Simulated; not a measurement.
Below is a relaxed structure of In3Rh. The cell was found from a structure generator's guess, not taken from experiment.

Level of theory: DFT PBE, scalar-relativistic, plane waves, PAW. Cutoff 420 eV, Γ-centred mesh, Gaussian smearing, no spin polarisation.

```
CELL_PARAMETERS angstrom
5.17611 0.00000 0.00000
0.00000 5.17611 0.00000
0.00000 0.00000 5.17611
ATOMIC_POSITIONS crystal
In 0.50000 0.00000 0.00000
In 0.00000 0.50000 0.00000
In 0.00000 0.00000 0.50000
Rh 0.00000 0.00000 0.00000
```

Energies over the elements count from the elements' standard structures at the same level, with no fitted energy shifts.

Question: What space group does it have?

Answer: Pm-3m (No. 221), the ReO3 type. Conventional cell: a = 5.176 Å. In has 2 Rh at 2.59 Å; Rh has 6 In at 2.59 Å.

Question: What is its formation energy per atom?

Answer: −0.16 eV/atom. It lies below the elements, which doesn't yet make it stable against other compounds or structures.

Question: Is it a metal?

Answer: Yes, bands cross the Fermi level on the 10×10×10 mesh.

The last run used a 10×10×10 mesh for its 4-atom cell and Gaussian smearing of 0.10 eV. A structure relaxed within its symmetry needn't be a true minimum.

Wall times with 4 atoms in the input, where recorded: PBE single point (2 runs), 2.9 to 12 s each; PBE cell relaxation (2 runs), 15 to 67 s each. They ran on one thread of Arm Neoverse V1. Each time covers all that its run computed. The hosts were shared, and the program was a development build.
